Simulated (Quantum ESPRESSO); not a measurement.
Crystal: GaF.

```
CELL_PARAMETERS angstrom
2.88766 0.00000 0.00000
0.00000 2.88766 0.00000
0.00000 0.00000 3.91613
ATOMIC_POSITIONS crystal
Ga 0.00000 0.00000 0.00000
F 0.50000 0.50000 0.50000
```

The cell was built by a generator and needn't be a form met in nature.

```yaml
Program: Quantum ESPRESSO 7.5
Task: phonons
Functional: LDA
Potentials_or_basis: PseudoDojo 0.4.1 SR LDA standard
Cutoff: 1143 eV
Density_cutoff: 4572 eV
k_mesh: 6 × 6 × 4
Occupations: fermi-dirac, width 0.05 eV
Spin: no spin polarisation
Form_of_the_LDA_correlation: PW92
Mixing_beta: 0.5
Most_SCF_iterations: 120
SCF_threshold: 4e-10 Ry
```

**Question.** Which optical modes does the crystal have at the zone centre, and which show in infrared and Raman spectra?

**Answer.** The optical modes are A2u + Eu. Infrared active: A2u + Eu. None is Raman active.

Optical modes at Γ, degenerate ones joined:
| cm⁻¹ | components | symmetry | active in |
| --- | --- | --- | --- |
| 230i | 1 | A2u | IR |
| 144i | 2 | Eu | IR |

Caveat: the k mesh is coarse (spacing up to 0.40 Å⁻¹), so the values aren't converged; the mesh is thin for the phonons of a metal; some modes are imaginary; the cell is more than 3 GPa from zero pressure, which shifts response properties.

Time and hardware: the LDA phonon run behind this took 15 min on one thread of Intel Xeon at 2.5 GHz (Skylake/Cascade Lake). The host was shared with other jobs.
